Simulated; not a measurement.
# Y started on a Zn site and Zn started on a Ga site, 5.42 Å apart on the ideal sites in spinel ZnGa2O4, 56 atoms, charge 0 (first site at 0.875, 0.375, 0.375 in fractions of the cell)

All numbers come from an electronic-structure code (PAW, plane waves, no spin–orbit coupling) at the single k point (¼, ¼, ¼) without its symmetry partners. The atoms were relaxed with PBEsol in a fixed cell; other functionals are single points on those atoms unless said otherwise. The valence top and gap of the host come from its small cell on a dense mesh, with the band extrema sought between the mesh points, lined up by the mean potential, PBEsol gap 2.50 eV, HSE06 gap 4.36 eV.

Cell: a = 8.340 Å, b = 8.340 Å, c = 8.340 Å, α = 90.00°, β = 90.00°, γ = 90.00°.

Nearest atoms after relaxation, from the placed atom (for vacancies from the middle of the vacant sites): O at 2.08 Å, O at 2.08 Å, O at 2.08 Å, O at 2.08 Å, O at 3.43 Å, O at 3.43 Å, O at 3.43 Å, O at 3.45 Å.

Chemical potentials μ are those of reference phases of the elements at zero temperature by the same functional (the usual solids, diamond for C, grey Sn, and the molecules H2, N2, O2, F2, Cl2, Br2 and S8).

| functional | E(defect) − E(host) − Σ nμ + q·E_VBM (eV) | monopole (eV) | alignment (eV) | formation energy at E_F = VBM (eV) | moment (μB) | wall time, shared host |
| --- | --- | --- | --- | --- | --- | --- |
| PBEsol | -2.39 | 0.00 | 0.00 | -2.39 | 0 (no spin) | 51 s on NVIDIA H100 (relaxation) |
| HSE06 | -2.49 | 0.00 | 0.00 | -2.49 | 0 (no spin) | 73 s on NVIDIA H100 |

HSE06 one-electron levels near the gap (the ten most localised at most), from the host's valence top:

| level (eV) | spin | filling | atoms sharing it | element of the atom with most weight |
| --- | --- | --- | --- | --- |
| -0.14 | both | 2.00 | 26.9 | spread |
| -0.10 | both | 2.00 | 22.2 | spread |
| -0.02 | both | 2.00 | 29.3 | spread |
| 0.07 | both | 2.00 | 24.6 | spread |
| 0.12 | both | 2.00 | 24.2 | spread |
| 0.13 | both | 2.00 | 24.1 | spread |
| 0.28 | both | 2.00 | 25.5 | spread |
| 0.28 | both | 2.00 | 25.7 | spread |
| 0.76 | both | 2.00 | 8.4 | O |
| 0.76 | both | 2.00 | 8.4 | O |

All elements are taken at their own reference at once; growth conditions shift these energies, within the limits that competing phases set.

One k point and a cell of this size can leave errors of several tenths of an eV in such numbers.
